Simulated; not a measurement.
**KBr: a single-point run**

The task is a single-point run on KBr. The structure is shown as the input types it. The cell is built on a prototype (CsCl type) and needn't be the phase found in nature.

Program: an electronic-structure code. Level of theory: density functional or hybrid calculation with the settings of its input, plane waves (as first typed). These are calculated values, not measurements.

6 further runs of the same task are left out: 2 for a known fault of the program, 4 that didn't finish.

## Step 1: The starting structure

The structure is cubic, space group Pm-3m (No. 221). Conventional cell: a = 3.976 Å, b = 3.976 Å, c = 3.976 Å, α = 90.00°, β = 90.00°, γ = 90.00°. K (site symmetry m-3m) is surrounded by 8 Br at 3.44 Å. Br (site symmetry m-3m) has 8 K at 3.44 Å as nearest neighbours.

As a file:

```
CELL_PARAMETERS angstrom
3.97632 0.00000 0.00000
0.00000 3.97632 0.00000
0.00000 0.00000 3.97632
ATOMIC_POSITIONS crystal
K 0.00000 0.00000 0.00000
Br 0.50000 0.50000 0.50000
```

## Step 2: The calculation

The input, input.yaml:

```yaml
crystal:
  lattice:
    - [3.9763217797, 0.0, 0.0]
    - [0.0, 3.9763217797, 0.0]
    - [0.0, 0.0, 3.9763217797]
  atoms:
    - { symbol: K, position: [0.0, 0.0, 0.0] }
    - { symbol: Br, position: [0.5, 0.5, 0.5] }
kpoints:
  mp_grid: { grid: [4, 4, 4] }
hamiltonian:
  xc: r2scan
scf:
  occupations: { method: gaussian, width: 1.5 }
  n_extra_bands: 4
output:
  forces: true
  stress: true
  eigenvalues: true
```

Started as:

```bash
$ dft run input.yaml --threads 4 --pin off --max-ram 3686MiB --backend cpu --events-out ev --progress --plain --runs-dir out
```

Q: Will this input give a usable result? If not, why, and what should change?

The run converged and reported no error. That alone doesn't make the input a sound one.

In the input, scf.occupations.method is gaussian; scf.occupations.width is 1.5. A smearing this wide moves electrons out of filled levels into empty ones.

To check: delete scf.occupations.width (the default then holds) and set scf.occupations.method to fixed.

Timing: of two timed runs behind this (inputs of 2 atoms), the shorter took 3.9 s of wall time and the longer 4.7 s, on 4 threads (processor not recorded). For example: r2SCAN single point, 4.7 s. The program was a development build.
